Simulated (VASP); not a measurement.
Here is a VASP 6.6.1 calculation.

File INCAR:

```
ALGO = Fast
DIPOL = 0.5 0.5 0.500
EDIFF = 1E-6
EDIFFG = -0.01
ENCUT = 520
GGA = PE
IBRION = 2
IDIPOL = 3
ISIF = 2
ISMEAR = 0
KPAR = 8
LASPH = True
LCHARG = False
LDIPOL = True
LREAL = False
LWAVE = False
NELM = 120
NSW = 90
PREC = Accurate
SIGMA = 0.03
```

Contents of KPOINTS:

```
k-points
0
Gamma
  8 5 1
```

Contents of POSCAR:

```
CaO
1.0
    3.4209260200      0.0000000000      0.0000000000
    0.0000000000      4.8379200000      0.0000000000
    0.0000000000      0.0000000000     31.1046787000
Ca O
11 11
Direct
    0.0000000000      0.0000000000      0.2250465300
    0.5000000000      0.5000000000      0.2800375500
    0.0000000000      0.0000000000      0.3350285700
    0.5000000000      0.5000000000      0.3900195900
    0.0000000000      0.0000000000      0.4450073500
    0.5000000000      0.5000000000      0.4999983700
    0.0000000000      0.0000000000      0.5549893900
    0.5000000000      0.5000000000      0.6099804100
    0.0000000000      0.0000000000      0.6649714300
    0.5000000000      0.5000000000      0.7199624500
    0.0000000000      0.0000000000      0.7749534700
    0.0000000000      0.5000000000      0.2250465300
    0.5000000000      0.0000000000      0.2800375500
    0.0000000000      0.5000000000      0.3350285700
    0.5000000000      0.0000000000      0.3900195900
    0.0000000000      0.5000000000      0.4450073500
    0.5000000000      0.0000000000      0.4999983700
    0.0000000000      0.5000000000      0.5549893900
    0.5000000000      0.0000000000      0.6099804100
    0.0000000000      0.5000000000      0.6649714300
    0.5000000000      0.0000000000      0.7199624500
    0.0000000000      0.5000000000      0.7749534700
```

Potentials or basis: VASP PAW PBE potentials, release 64 (Ca_sv, O).

Command:

```console
$ cat potpaw_PBE.64/Ca_sv/POTCAR potpaw_PBE.64/O/POTCAR > POTCAR
$ mpirun -np 8 vasp_std > vasp.out
```

Task: Predict the energy gained by relaxing.

Result: 16.1 meV/atom.

Task: What does it give for the band gap on the k mesh?

Result: 2.21 eV, direct.

Final structure:
```cif
data_structure
_symmetry_space_group_name_H-M 'P 1'
_symmetry_Int_Tables_number 1
_cell_length_a 3.4209
_cell_length_b 4.8379
_cell_length_c 31.1047
_cell_angle_alpha 90.000
_cell_angle_beta 90.000
_cell_angle_gamma 90.000
_cell_volume 514.79
loop_
_atom_site_label
_atom_site_type_symbol
_atom_site_fract_x
_atom_site_fract_y
_atom_site_fract_z
_atom_site_occupancy
Ca1 Ca 0.00000 0.00000 0.22800 1
Ca2 Ca 0.50000 0.50000 0.27709 1
Ca3 Ca 0.00000 0.00000 0.33537 1
Ca4 Ca 0.50000 0.50000 0.38935 1
Ca5 Ca 0.00000 0.00000 0.44496 1
Ca6 Ca 0.50000 0.50000 0.50000 1
Ca7 Ca 0.00000 0.00000 0.55504 1
Ca8 Ca 0.50000 0.50000 0.61065 1
Ca9 Ca 0.00000 0.00000 0.66463 1
Ca10 Ca 0.50000 0.50000 0.72291 1
Ca11 Ca 0.00000 0.00000 0.77200 1
O1 O 0.00000 0.50000 0.22895 1
O2 O 0.50000 0.00000 0.27649 1
O3 O 0.00000 0.50000 0.33589 1
O4 O 0.50000 0.00000 0.38902 1
O5 O 0.00000 0.50000 0.44513 1
O6 O 0.50000 0.00000 0.50000 1
O7 O 0.00000 0.50000 0.55487 1
O8 O 0.50000 0.00000 0.61098 1
O9 O 0.00000 0.50000 0.66411 1
O10 O 0.50000 0.00000 0.72351 1
O11 O 0.00000 0.50000 0.77105 1
```

PBE gaps usually lie below the measured ones, often by a third to a half.

The PBE relaxation behind this (22 atoms in its input) took 25 min (wall time) on 8 MPI ranks of Intel Xeon 6975P-C (Granite Rapids). The host was shared with other jobs.
